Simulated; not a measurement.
The calculation used DFT PBE, scalar-relativistic, plane waves, PAW. Settings: cutoff 420 eV, Γ-centred meshes spaced at most about 0.3 Å⁻¹, and about 0.25 Å⁻¹ or finer for metals (2π included), Gaussian smearing. No spin polarisation.

These are static total energies at zero pressure.

Two relaxed structures of Si₂Cl:

A.

Space group P3m1 (No. 156). a = 3.447 Å, b = 3.447 Å, c = 7.357 Å, α = 90.00°, β = 90.00°, γ = 120.00°
```
atom  site  symmetry       x       y       z
  Si    1b       3m.  0.3333  0.6667  0.9282
  Si    1c       3m.  0.6667  0.3333  0.7387
  Cl    1b       3m.  0.3333  0.6667  0.2081
```

B.

Space group P6/mmm (No. 191). a = 3.976 Å, b = 3.976 Å, c = 4.737 Å, α = 90.00°, β = 90.00°, γ = 120.00°
```tsv
atom	site	symmetry	x	y	z
Si	2d	-6m2	0.3333	0.6667	0.5000
Cl	1a	6/mmm	0.0000	0.0000	0.0000
```

**Question.** Which is lower in energy, and by how much?

**Answer.** A is lower, by 184 meV/atom. A has space group P3m1 (No. 156), 25.2 Å³/atom and no gap on its mesh; B has space group P6/mmm (No. 191), 21.6 Å³/atom and no gap. Counting Cl atoms around Si (those within 1.25 times the shortest such distance or 1.15 times the sum of covalent radii, 1.27 where that leaves under three; a plus sign parts nearer from farther groups; the shortest distance is added where it exceeds 1.18 times the sum of covalent radii; a slash parts the counts of unlike sites), A has Si 1/3+3 from 4.0 Å and B has Si 6 from 3.3 Å. A and B both hold Si–Si nets. Even the lower one lies +0.05 eV/atom against the reference forms of the elements (uncorrected), a margin that errors in the energy of the gaseous reference can exceed. In A, around Si on its first site lie 1 Cl at 2.06 Å and 3 Si at 2.43 Å; Si on its second site has 3 Si at 2.43 Å; around Cl lies 1 Si at 2.06 Å. In B, Si is surrounded by 3 Si at 2.30 Å and 6 Cl at 3.30 Å; Cl is surrounded by 12 Si at 3.30 Å (long against the sum of covalent radii). Both come from invented guesses. The lowest form computed isn't among them: it has space group R-3m (No. 166), 23.9 Å³/atom and lies 141 meV/atom below the best shown.

No dispersion correction is applied, so the spacing and binding between layers, chains or molecules are poorly described (P3m1, P6/mmm), and this can change margins and order among such cells. In P3m1, P6/mmm an odd number of electrons in the primitive cell allows no gap without spin; a larger cell or a magnetic state could open one. Cells relaxed within their symmetry can be saddle points. Some types were kept out of the candidates beforehand, so the set may lack a known form.
